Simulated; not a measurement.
Equation of state of platinum, fcc

These are results of an electronic-structure code, DFT, RPBE, plane waves (420 eV) with PAW, scalar-relativistic, not measurements. (PAW data from PBE, frozen cores regenerated.)

The cell is scaled uniformly from the relaxed one, with fractional coordinates and shape fixed. Energies are extrapolated to zero smearing, pressures are those at the given smearing. Magnetic state: non-magnetic.

| V (Å³/atom) | E − E₀ (meV/atom) | P (GPa) |
| --- | --- | --- |
| 13.998 | 217.2 | 41.91 |
| 14.634 | 87.7 | 24.29 |
| 15.270 | 20.0 | 10.66 |
| 15.907 | -0.1 | 0.13 |
| 16.543 | 16.7 | -7.97 |
| 17.179 | 61.8 | -14.16 |
| 17.815 | 128.3 | -18.86 |

(1) Fit a third-order Birch-Murnaghan equation.

Results:

(1) V₀ = 15.91 Å³/atom, B₀ = 230 GPa, B₀′ = 5.5.

Time and hardware: 7 timed runs behind this (RPBE equation of state) needed 2.8 to 6.9 s of wall time each (median 3.1 s), on 4 threads (processor not recorded). The program was a development build.
